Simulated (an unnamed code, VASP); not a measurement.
HfH3: VASP beside the unnamed code

```
CELL_PARAMETERS angstrom
3.05554 0.00000 0.00000
-1.52777 2.64617 0.00000
0.00000 0.00000 5.43544
ATOMIC_POSITIONS crystal
Hf 0.00000 0.00000 0.00000
H 0.33333 0.66667 0.00000
H 0.66667 0.33333 0.00000
H 0.00000 0.00000 0.50000
```

Alike in both runs: task single point; functional PBE; k mesh 6 × 6 × 4; occupations gaussian, width 0.1 eV; no spin polarisation.

|  | VASP | unnamed code |
| --- | --- | --- |
| version | VASP 6.6.1 | unnamed code |
| potentials or method | VASP PAW PBE potentials, release 64 (Hf_pv, H) | scalar-relativistic, plane waves, PAW |
| plane-wave cutoff (eV) | 520 | 420 |
| valence electrons in the cell | 13 | 29 |

|  | VASP | unnamed code | unnamed code less VASP |
| --- | --- | --- | --- |
| gap on the k mesh at the Fermi level (eV) | none | none | - |
| pressure (GPa) | 20.5 | 20.6 | +0.08 |
| largest component of the traceless stress (GPa) | 46.90 | 46.83 | -0.062 |

A gap of «none» marks a metal or a gap that the smearing closes. The two sets of potentials don't hold the same shells in valence.

Caveats: the k mesh is coarse (spacing up to 0.40 Å⁻¹), so the values aren't converged; so large a pressure means that the cell lies far from this level's equilibrium, or that cutoff or potentials fall short (VASP). The runs have no spin-orbit coupling, so splittings on Hf are missing.

How long it took:

|  | VASP | unnamed code |
| --- | --- | --- |
| wall time | not given | 1.6 s |
| run on | 1 core | 1 thread |
| processor | Intel Xeon 6975P-C (Granite Rapids) | Arm Neoverse V1 |
| launch command | `mpirun -np 1 vasp_std > vasp.out` | `dft run input.yaml --threads 1 --pin off --max-ram 2048MiB --backend cpu --events-out ev --progress --plain --runs-dir out` |

Each run was timed once on a host shared with other jobs, which can slow it. A time includes anything else that the run computed. The unnamed code was a development build. These times show the scale of the cost.
